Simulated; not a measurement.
Input

```yaml
crystal:
  lattice:
    - [-2.8961522498, 2.8958601816, 1.2308002855]
    - [2.8958601816, -2.8961522498, 1.2308002855]
    - [1.6539968637, 1.6539968637, -1.231335209]
  atoms:
    - { symbol: Mn, position: [0.9999867993, 1.32007e-05, 1.0], spin: 0.519 }
    - { symbol: Mn, position: [0.7500132007, 0.2499867993, 0.5], spin: 0.519 }
hamiltonian:
  xc: pbe
  pseudopotentials:
    kind: paw
    paw:
      Mn: "pseudopotentials/Mn.paw"
basis:
  ecutwfc: 420
  fft_grid_basis: typed
kpoints:
  mp_grid: { grid: [17, 17, 15], shift: [0, 0, 0] }
magnetization:
  spin_polarized: true
scf:
  occupations: { method: fermi_dirac, width: 0.05 }
  lower_state_search: "off"
output:
  stress: true
```

Output

```
Engine: dft, x86_64-unknown-linux-gnu
Pseudopotentials: kind: paw
Pseudopotential: Mn, paw, valence charge 15, recommended cutoff 420 eV (normal) 
Functional definition: PBE
  parameter kappa = 0.804
  parameter beta = 0.06672455060314922
  exchange = pbe_x(kappa = kappa, mu = beta*pi^2/3)
  correlation = pbe_c(beta = beta)
Crystal: 2 atoms, lattice volume = 23.580 Å³
Basis set: ecut = 420 eV, 463 PW (Γ)
Bands: 20, of which v1, the nominal top of the filled ones, is band 15 counted from 1 (14 counted from 0)
Symmetry: 4 space group operations
Space group: C2/c (ITA 15), of the structure as read, at distance tolerance 2.9e-5 Å
Magnetic group: BNS 15.85 (UNI 92), of the structure as read, at distance tolerance 2.9e-5 Å
k-points: 1152 of 4335
Non-local potential: Mn, projectors of the file, l = 0: 3, l = 1: 2, l = 2: 3, l = 3: 1
PAW form: soft (Blöchl's): semilocal exchange-correlation on the pseudo side does not see the compensation charge
PAW one-centre angular grid: Mn, 590 points (default); XC on 64 Gauss nodes
Initial density: superposition of atomic densities (chi_scale 0.1, normalization cell)
Starting moments: Σ|m| = 1.038 μB on 2 of 2 sites
Initial wavefunctions: pseudopotential atomic-orbital guess
Functional: x = pbe(κ = 0.804, μ = 0.2195149727645171), c = pbe(β = 0.06672455060314922)
SCF iter   1: F=—  HF=-7797.781655 eV  |F-HF|=—  |Δ(HF+E_count)|=         —  Δρ=6.13e-2 (↑6.13e-2 ↓5.35e-2)  dr2=2.12e0  dr2_m=1.17e-2  M=0.883 μB ∫|m|=0.884 μB  β_m=0.30  ethr=3.10e-3  ⟨swp⟩=3.2  Hψ=166066  notcnv=0
SCF iter   2: F=—  HF=-7797.328878 eV  |F-HF|=—  |Δ(HF+E_count)|=   4.53e-1  Δρ=2.45e-2 (↑2.24e-2 ↓2.45e-2)  dr2=3.58e-1  dr2_m=3.39e-3  M=0.922 μB ∫|m|=0.925 μB  β_m=0.30  ethr=3.10e-3  ⟨swp⟩=3.5  Hψ=96407  notcnv=0  defer=4
SCF iter   3: F=—  HF=-7797.240490 eV  |F-HF|=—  |Δ(HF+E_count)|=   8.84e-2  Δρ=9.98e-3 (↑7.16e-3 ↓9.98e-3)  dr2=1.75e-2  dr2_m=3.85e-3  M=0.962 μB ∫|m|=0.969 μB  β_m=1.00  ethr=1.19e-3  ⟨swp⟩=2.0  Hψ=71902  notcnv=0  defer=4
SCF iter   4: F=—  HF=-7797.244078 eV  |F-HF|=—  |Δ(HF+E_count)|=   3.59e-3  Δρ=3.65e-3 (↑3.65e-3 ↓2.84e-3)  dr2=3.05e-4  dr2_m=2.09e-3  M=0.999 μB ∫|m|=1.017 μB  β_m=1.00  ethr=5.83e-5  ⟨swp⟩=3.0  Hψ=106638  notcnv=0  defer=4
SCF iter   5: F=—  HF=-7797.247070 eV  |F-HF|=—  |Δ(HF+E_count)|=   2.99e-3  Δρ=3.62e-3 (↑3.62e-3 ↓1.72e-3)  dr2=7.00e-4  dr2_m=1.46e-3  M=1.039 μB ∫|m|=1.060 μB  β_m=1.00  ethr=1.02e-6  ⟨swp⟩=2.0  Hψ=81328  notcnv=0  defer=4
SCF iter   6: F=—  HF=-7797.249542 eV  |F-HF|=—  |Δ(HF+E_count)|=   2.47e-3  Δρ=2.69e-3 (↑2.69e-3 ↓1.87e-3)  dr2=1.44e-4  dr2_m=1.10e-3  M=1.076 μB ∫|m|=1.099 μB  β_m=1.00  ethr=1.02e-6  ⟨swp⟩=2.3  Hψ=74975  notcnv=0  defer=4
SCF iter   7: F=—  HF=-7797.251444 eV  |F-HF|=—  |Δ(HF+E_count)|=   1.90e-3  Δρ=2.36e-3 (↑2.36e-3 ↓2.02e-3)  dr2=2.46e-5  dr2_m=1.03e-3  M=1.112 μB ∫|m|=1.136 μB  β_m=1.00  ethr=4.81e-7  ⟨swp⟩=2.1  Hψ=65862  notcnv=0  defer=4
SCF iter   8: F=—  HF=-7797.253036 eV  |F-HF|=—  |Δ(HF+E_count)|=   1.59e-3  Δρ=2.26e-3 (↑1.95e-3 ↓2.26e-3)  dr2=2.03e-5  dr2_m=9.57e-4  M=1.147 μB ∫|m|=1.172 μB  β_m=1.00  ethr=8.19e-8  ⟨swp⟩=2.2  Hψ=81265  notcnv=0  defer=4
SCF iter   9: F=—  HF=-7797.254588 eV  |F-HF|=—  |Δ(HF+E_count)|=   1.55e-3  Δρ=2.13e-3 (↑2.12e-3 ↓2.13e-3)  dr2=1.32e-5  dr2_m=9.62e-4  M=1.182 μB ∫|m|=1.208 μB  β_m=1.00  ethr=6.76e-8  ⟨swp⟩=2.0  Hψ=77728  notcnv=0  defer=4
SCF iter  10: F=—  HF=-7797.255973 eV  |F-HF|=—  |Δ(HF+E_count)|=   1.38e-3  Δρ=2.31e-3 (↑2.31e-3 ↓2.01e-3)  dr2=6.50e-5  dr2_m=9.48e-4  M=1.217 μB ∫|m|=1.243 μB  β_m=1.00  ethr=4.40e-8  ⟨swp⟩=2.2  Hψ=79586  notcnv=0  defer=4
SCF iter  11: F=—  HF=-7797.257257 eV  |F-HF|=—  |Δ(HF+E_count)|=   1.28e-3  Δρ=2.39e-3 (↑2.39e-3 ↓1.85e-3)  dr2=1.15e-4  dr2_m=8.89e-4  M=1.250 μB ∫|m|=1.277 μB  β_m=1.00  ethr=4.40e-8  ⟨swp⟩=2.2  Hψ=81955  notcnv=0  defer=4
SCF iter  12: F=—  HF=-7797.258431 eV  |F-HF|=—  |Δ(HF+E_count)|=   1.17e-3  Δρ=2.35e-3 (↑2.35e-3 ↓1.75e-3)  dr2=1.33e-4  dr2_m=8.13e-4  M=1.281 μB ∫|m|=1.310 μB  β_m=1.00  ethr=4.40e-8  ⟨swp⟩=2.2  Hψ=80743  notcnv=0  defer=4
SCF iter  13: F=—  HF=-7797.259470 eV  |F-HF|=—  |Δ(HF+E_count)|=   1.04e-3  Δρ=1.83e-3 (↑1.51e-3 ↓1.83e-3)  dr2=4.70e-5  dr2_m=5.71e-4  M=1.307 μB ∫|m|=1.337 μB  β_m=1.00  ethr=4.40e-8  ⟨swp⟩=2.6  Hψ=87773  notcnv=0  defer=4
SCF iter  14: F=—  HF=-7797.260526 eV  |F-HF|=—  |Δ(HF+E_count)|=   1.06e-3  Δρ=1.76e-3 (↑1.61e-3 ↓1.76e-3)  dr2=1.17e-5  dr2_m=6.06e-4  M=1.335 μB ∫|m|=1.365 μB  β_m=1.00  ethr=4.40e-8  ⟨swp⟩=2.1  Hψ=78757  notcnv=0  defer=4
SCF iter  15: F=—  HF=-7797.261433 eV  |F-HF|=—  |Δ(HF+E_count)|=   9.08e-4  Δρ=1.82e-3 (↑1.82e-3 ↓1.56e-3)  dr2=2.11e-5  dr2_m=6.01e-4  M=1.362 μB ∫|m|=1.393 μB  β_m=0.30  ethr=3.88e-8  ⟨swp⟩=2.2  Hψ=80697  notcnv=0  defer=4
Mixer restart at iter 15: flushing history
spin-set hold released at iteration 15 (site moments' squared step at or under half its running peak, from the soft ceiling on): the magnetisation degrees of freedom join the quasi-Newton model from the next iteration; the mixer history was flushed
SCF iter  16: F=—  HF=-7797.262722 eV  |F-HF|=—  |Δ(HF+E_count)|=   1.29e-3  Δρ=2.47e-3 (↑2.47e-3 ↓2.34e-3)  dr2=1.32e-5  dr2_m=1.24e-3  M=1.381 μB ∫|m|=1.414 μB  β_m=0.65  ethr=3.88e-8  ⟨swp⟩=2.1  Hψ=82509  notcnv=0  defer=4
Error: SIGTERM received: cancelled by the caller after 16 completed SCF iterations
```

The run was cut off at its time limit.

Cost: the PBE equation of state behind this (2 atoms in its input) was stopped at its time limit after 2.3 min of wall time on one thread of Intel Xeon Platinum 8259CL (Skylake/Cascade Lake). Launch command: `dft run input.yaml --threads 1 --pin off --max-ram 3584MiB --backend cpu --events-out ev --progress --plain --runs-dir out`. The host was shared with other jobs. The program was a development build.
